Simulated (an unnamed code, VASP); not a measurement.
# Two plane-wave programs on GeSe

```xyz
12
Lattice="3.8300 0.0000 0.0000 0.0000 4.3800 0.0000 0.0000 0.0000 27.5738" Properties=species:S:1:pos:R:3 pbc="T T T"
Ge    2.8725    3.9327    6.9422
Ge    0.9575    1.7232    9.5882
Ge    2.8725    2.6725   12.3940
Ge    0.9575    0.4825   15.1799
Ge    2.8725    3.9132   17.9856
Ge    0.9575    1.7427   20.6316
Se    0.9575    2.1765    7.0421
Se    2.8725   -0.0235    9.4502
Se    0.9575    4.3975   12.6354
Se    2.8725    2.2075   14.9384
Se    0.9575    2.1665   18.1236
Se    2.8725   -0.0135   20.5317
```

Alike in both runs: functional PBE; dispersion D3(BJ); k mesh 8 × 8 × 1; occupations gaussian, width 0.02 eV; no spin polarisation.

The unnamed code relaxed the structure, and its values are those at the end. VASP's run is a single point on that final structure, the one shown.

|  | VASP | unnamed code |
| --- | --- | --- |
| version | VASP 6.6.1 | unnamed code |
| potentials or method | VASP PAW PBE potentials, release 64 (Ge_d, Se) | scalar-relativistic, plane waves, PAW |
| plane-wave cutoff (eV) | 520 | 420 |
| valence electrons in the cell | 120 | 180 |

```tsv
	VASP	unnamed code	unnamed code less VASP
gap on the k mesh at the Fermi level (eV)	0.80	0.81	+0.007
least direct gap on the mesh (eV)	1.04	1.05	+0.013
rms of the force components (eV/Å)	0.011	0.001	-0.0099
dispersion energy (meV/atom)	-316.7	-316.8	-0.05
```

The two sets of potentials don't hold the same shells in valence. The unnamed code warned: «dispersion_switch_in_reach».

Run times:

- unnamed code: 80 s of wall time on 8 threads of an Arm Neoverse V2, started by `dft run input.yaml --threads 8 --pin off --max-ram 22528MiB --backend cpu --events-out ev --progress --plain --runs-dir out`.

Each run was timed once on a shared host, so it is rough. The unnamed code's time covers its whole relaxation, of 5 steps. The unnamed code was a development build. These times show the scale of the cost.
